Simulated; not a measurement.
A relaxed cell of Te3Pb4Se is given with its symmetry left out. The cell was found from a structure generator's guess, not taken from experiment.

All numbers below come from an electronic-structure code, DFT PBE, scalar-relativistic, plane waves, PAW. Cutoff 420 eV, Γ-centred mesh, Gaussian smearing, no spin polarisation.

```xyz
8
Lattice="6.4918 0.0000 0.0000 0.0000 6.4918 0.0000 0.0000 0.0000 6.4918" Properties=species:S:1:pos:R:3 pbc="T T T"
Te    3.2459    0.0000    0.0000
Te    0.0000    0.0000    3.2459
Te    0.0000    3.2459    0.0000
Pb    0.0000    3.2459    3.2459
Pb    3.2459    3.2459    0.0000
Pb    0.0000    0.0000    0.0000
Pb    3.2459    0.0000    3.2459
Se    3.2459    3.2459    3.2459
```

Energies over the elements count from the elements' standard structures at the same level, with no fitted energy shifts.

(1) What space group does it have?

(2) What is its formation energy per atom?

(3) Is it a metal?

Answers

(1) Pm-3m (No. 221), with Te and Se ordered on rock salt sites. Conventional cell: a = 6.492 Å. Te is surrounded by 6 Pb at 3.25 Å; around Pb on a site of symmetry 4/mmm lie 2 Se at 3.25 Å and 4 Te at 3.25 Å; Pb on a site of symmetry m-3m is surrounded by 6 Te at 3.25 Å; Se has 6 Pb at 3.25 Å.

(2) −0.425 eV/atom. A negative formation energy is needed for stability but isn't enough: competing phases decide.

(3) No, the gap on the 6×6×6 mesh is 0.20 eV.

The last run used a 6×6×6 mesh for its 8-atom cell and Gaussian smearing of 0.01 eV. These runs have no spin–orbit coupling, which can matter for Pb and Te. Kohn–Sham gaps at this level usually fall short of measured ones. The missing spin–orbit coupling can work the other way here. The reference forms of Se and Te are held partly by dispersion forces, which this level lacks. Small gaps are read on the mesh alone, and bands can cross between its points. Symmetry constrained the relaxation, so the result can be a saddle point.

Wall time of the runs with 8 atoms in the input, where recorded: PBE single point, 12 s; PBE cell relaxation (2 runs), 64 s to 2.7 min each. They ran on one thread of Arm Neoverse V1. Launch command: `dft run input.yaml --threads 1 --pin off --max-ram 2560MiB --backend cpu --events-out ev --progress --plain --runs-dir out`. Each time covers all that its run computed. The hosts were shared, so the times are rough. The program was a development build.
